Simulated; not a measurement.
Level of theory: DFT PBE, scalar-relativistic, plane waves, PAW. Settings: cutoff 420 eV, Γ-centred meshes spaced at most about 0.3 Å⁻¹, and about 0.25 Å⁻¹ or finer for metals (2π included), Gaussian smearing. No spin polarisation.

These are static total energies at zero pressure.

Compare these two cells of MgBe₂SeO₂, each relaxed at this level.

A.

```
CELL_PARAMETERS angstrom
2.39283 -7.72463 0.00000
2.39283 7.72463 0.00000
0.00000 0.00000 2.54200
ATOMIC_POSITIONS crystal
Mg 0.50000 0.50000 0.50000
Be 0.50000 0.00000 0.50000
Be 0.00000 0.50000 0.50000
Se 0.00000 0.00000 0.00000
O 0.74309 0.25691 0.00000
O 0.25691 0.74309 0.00000
```

B.

```
CELL_PARAMETERS angstrom
2.39633 -8.25457 0.00000
2.39633 8.25457 0.00000
0.00000 0.00000 2.53902
ATOMIC_POSITIONS crystal
Mg 0.50000 0.50000 0.00000
Be 0.24888 0.75112 0.00000
Be 0.75112 0.24888 0.00000
Se 0.00000 0.00000 0.50000
O 0.00000 0.50000 0.50000
O 0.50000 0.00000 0.50000
```

**Question.** Which placement of the atoms is lower in energy, and by how much?

**Answer.** They are level within the accuracy (3 meV/atom apart, with A the lower in these runs). The two share one framework of sites and differ in which element sits where. A has space group Cmmm (No. 65), 15.7 Å³/atom and no gap on its mesh; B has space group Cmmm (No. 65), 16.7 Å³/atom and no gap. Counting O or Se atoms around Be and Mg (for each partner element, those within 1.25 times its shortest distance or 1.15 times the sum of covalent radii, where it is the nearest in units of that sum or under 1.3), A and B both have Mg 4, Be 4. A and B both hold Se–Se chains. Both come from invented guesses. The lowest form computed isn't among them: it has space group I4/mmm (No. 139), 11.8 Å³/atom and lies 0.41 eV/atom below the best shown.

The k mesh leaves some 4 meV/atom of noise in the energy of each metallic cell. No dispersion correction is applied, so the spacing and binding between layers, chains or molecules are poorly described (Cmmm at 15.7 Å³/atom, Cmmm at 16.7 Å³/atom), and this can change margins and order among such cells.
